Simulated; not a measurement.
Level of theory: DFT PBE, scalar-relativistic, plane waves, PAW. Cutoff 420 eV, Γ-centred meshes of about 0.25 Å⁻¹ or finer for metals and 0.3 Å⁻¹ for insulators (2π included), Gaussian smearing. No spin polarisation.

All energies are static (0 K, no zero-point motion).

Compare these two cells of Sn3TeN4, each relaxed at this level.

A.

```yaml
crystal:
  lattice:
    - [3.79505, 0.00000, 0.00000]
    - [0.00000, 5.44070, 0.00000]
    - [0.00000, 0.00000, 17.38024]
  atoms:
    - { symbol: Sn, position: [0.50000, 0.50000, 0.50000] }
    - { symbol: Sn, position: [0.50000, 0.00000, 0.00000] }
    - { symbol: Sn, position: [0.50000, 0.00000, 0.50000] }
    - { symbol: Te, position: [0.00000, 0.50000, 0.00000] }
    - { symbol: N, position: [0.14488, 0.00000, 0.24532] }
    - { symbol: N, position: [0.85512, 0.00000, 0.75468] }
    - { symbol: N, position: [0.85512, 0.00000, 0.24532] }
    - { symbol: N, position: [0.14488, 0.00000, 0.75468] }
```

B.

```yaml
crystal:
  lattice:
    - [4.81388, -4.23445, 0.00000]
    - [4.81388, 4.23445, 0.00000]
    - [-4.01602, 0.00000, 4.91672]
  atoms:
    - { symbol: Sn, position: [0.50000, 0.00000, 0.00000] }
    - { symbol: Sn, position: [0.00000, 0.50000, 0.00000] }
    - { symbol: Sn, position: [0.50000, 0.50000, 0.00000] }
    - { symbol: Te, position: [0.50000, 0.50000, 0.50000] }
    - { symbol: N, position: [0.89307, 0.02626, 0.71298] }
    - { symbol: N, position: [0.97374, 0.10693, 0.28702] }
    - { symbol: N, position: [0.10693, 0.97374, 0.28702] }
    - { symbol: N, position: [0.02626, 0.89307, 0.71298] }
```

Question: Which is lower in energy, and by how much?

Answer: B is lower, by 95 meV/atom. A has space group Pmmm (No. 47), 44.9 Å³/atom and no gap on its mesh; B has space group C2/m (No. 12), 25.1 Å³/atom and no gap. Counting N or Te atoms around Sn (for each partner element, those within 1.25 times its shortest distance or 1.15 times the sum of covalent radii, where it is the nearest in units of that sum or under 1.3; the shortest distance is added where it is long for a bond; a slash parts the counts of unlike sites), A has Sn 4 from 3.3 Å/8 from 4.6 Å/16 from 5.4 Å and B has Sn 2/4 from 2.7 Å. A and B both hold N–N pairs as short as in free N₂ molecules. Even the lower one lies +0.29 eV/atom against the reference forms of the elements (uncorrected), so neither is stable at this level. Both come from trial cells of a structure search.

No dispersion correction is applied, so the spacing and binding between layers, chains or molecules are poorly described (Pmmm), and this can change margins and order among such cells. Spin–orbit coupling, which can matter for Te, is left out. B has imaginary phonons (to 67i cm⁻¹ on its k mesh, which matters in a metal), so it may be a saddle point. Other cells relaxed within their symmetry can be saddle points.

Wall times, where recorded: PBE cell relaxation (2 runs, 8 atoms), 90 s to 3.3 min each on one thread; PBE phonon run, 18 min on 3 threads. They ran on Arm Neoverse V1. Launch command of the longest: `dft run input.yaml --threads 3 --pin off --max-ram 7680MiB --backend cpu --events-out ev --progress --plain --runs-dir out`. Each time covers all that its run computed. The hosts were shared, and the program was a development build.
